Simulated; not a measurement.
**Structure search for BeCd2Te3**

Method: DFT PBE, scalar-relativistic, plane waves, PAW. All cells share a 420 eV cutoff and Γ-centred k meshes spaced at most about 0.3 Å⁻¹ (about 0.25 or finer for metals, 2π included). No spin polarisation.

Formation energies are uncorrected and refer to the elements' standard structures at the same level.

Temperature and zero-point effects are left out. Larger cells and other orderings weren't all tried, so the list isn't exhaustive. These runs have no spin–orbit coupling, which can matter for Te. Kohn–Sham gaps at this level usually fall short of measured ones. The missing spin–orbit coupling can work the other way here. Be atoms have no neighbour within bonding distance in P6/mmm at 44.2 Å³/atom, P6/mmm at 33.2 Å³/atom, so such a cell has in effect fallen apart. The reference form of Te is held partly by dispersion forces, which this level lacks.

Invented guesses were relaxed alike, and ends that match in structure were merged. ΔE counts from the first row. Coordination counts Te atoms around Be and Cd (those within 1.25 times the shortest such distance or 1.15 times the sum of covalent radii, 1.27 where that leaves under three; a plus sign parts nearer from farther groups; the shortest distance is added where it exceeds 1.18 times the sum of covalent radii). The ends were matched against large subsets of the Crystallography Open Database and the Materials Project, so a missing match doesn't prove that a structure is unreported.

| # | reached from | type and space group | atoms | Å³/atom | coordination | ΔE (meV/atom) | gap on mesh (eV) | in databases |
| --- | --- | --- | --- | --- | --- | --- | --- | --- |
| 1 | a cell proposed by chemical analogy | Cmc2_1 (No. 36) | 12 | 30.9 | Be 4, Cd 4 | 0 | 1.31 | no match |
| 2 | a cell proposed by chemical analogy | Cc (No. 9) | 12 | 31.0 | Be 4, Cd 4 | 6 | 1.27 | no match |
| 3 | a cell proposed by chemical analogy | Imm2 (No. 44) | 6 | 31.1 | Be 4, Cd 4 | 14 | 1.13 | no match |
| 4 | a cell proposed by chemical analogy | I-4m2 (No. 119) | 6 | 31.3 | Be 4, Cd 4 | 39 | 1.10 | no match |
| 5 | a cell proposed by chemical analogy | P3m1 (No. 156) | 6 | 31.6 | Be 1+3, Cd 4 | 68 | 1.03 | no match |
| 6 | Ge3Te2Se type (P-3m1) | P-3m1 (No. 164) | 6 | 25.4 | Be 6 from 2.8 Å, Cd 6 | 310 | 0.00 | no match |
| 7 | Al3Ni2Pt type (P4/mmm) | P4/mmm (No. 123) | 6 | 24.6 | Be 8 from 2.9 Å, Cd 8 | 732 | 0.00 | no match |
| 8 | random cell | P4/mmm (No. 123) | 6 | 43.4 | Be 4, Cd 1+4 | 789 | 0.00 | no match |
| 9 | random cell | P6/mmm (No. 191) | 6 | 40.3 | Be 6 from 3.0 Å, Cd 1 | 887 | 0.00 | no match |
| 10 | random cell | P6/mmm (No. 191) | 6 | 44.2 | Be 12 from 5.3 Å, Cd 3 | 1001 | 0.00 | no match |
| 11 | CeZn3Cu2 type (P6/mmm) | P6/mmm (No. 191) | 6 | 33.2 | Be 12 from 4.2 Å, Cd 6 | 1032 | 0.00 | no match |

The lowest: Space group Cmc2_1 (No. 36), orthorhombic, a = 13.309 Å, b = 7.697 Å, c = 7.249 Å. Around Be lie 4 Te at 2.46–2.51 Å; Cd is surrounded by 4 Te at 2.86–2.87 Å; around Te on a site of symmetry 1 lie 1 Be at 2.46 Å and 3 Cd at 2.86–2.87 Å; Te on a site of symmetry m is surrounded by 2 Be at 2.47–2.51 Å and 2 Cd at 2.86 Å. Its energy over the elements is −0.409 eV/atom. A negative formation energy is needed for stability but isn't enough: competing phases decide. An observed structure of this formula, if there is one, may be missing.

```cif
data_structure
_symmetry_space_group_name_H-M 'P 1'
_symmetry_Int_Tables_number 1
_cell_length_a 7.6871
_cell_length_b 7.6871
_cell_length_c 7.2494
_cell_angle_alpha 90.000
_cell_angle_beta 90.000
_cell_angle_gamma 60.081
_cell_volume 371.29
loop_
_atom_site_label
_atom_site_type_symbol
_atom_site_fract_x
_atom_site_fract_y
_atom_site_fract_z
_atom_site_occupancy
Be1 Be 0.15316 0.84684 0.49627 1
Be2 Be 0.84684 0.15316 0.99627 1
Cd1 Cd 0.83066 0.49005 0.50036 1
Cd2 Cd 0.50995 0.16934 0.50036 1
Cd3 Cd 0.49005 0.83066 0.00036 1
Cd4 Cd 0.16934 0.50995 0.00036 1
Te1 Te 0.16352 0.53732 0.39329 1
Te2 Te 0.46268 0.83648 0.39329 1
Te3 Te 0.86777 0.13223 0.34142 1
Te4 Te 0.53732 0.16352 0.89329 1
Te5 Te 0.83648 0.46268 0.89329 1
Te6 Te 0.13223 0.86777 0.84142 1
```

The second: Space group Cc (No. 9), monoclinic, a = 7.665 Å, b = 13.433 Å, c = 7.610 Å, β = 108.5°. Be is surrounded by 4 Te at 2.46–2.52 Å; around Cd on its first site lie 4 Te at 2.85–2.87 Å; Cd on its second site is surrounded by 4 Te at 2.84–2.86 Å; around Te on its first site lie 2 Be at 2.49–2.52 Å and 2 Cd at 2.86–2.87 Å; 2 more sites not described. Counting Te atoms around Be and Cd, the first and the second both have Be 4, Cd 4. Cells relaxed within their symmetry can be saddle points. Some candidate types were left out of the draw beforehand, so a known form may be missing.
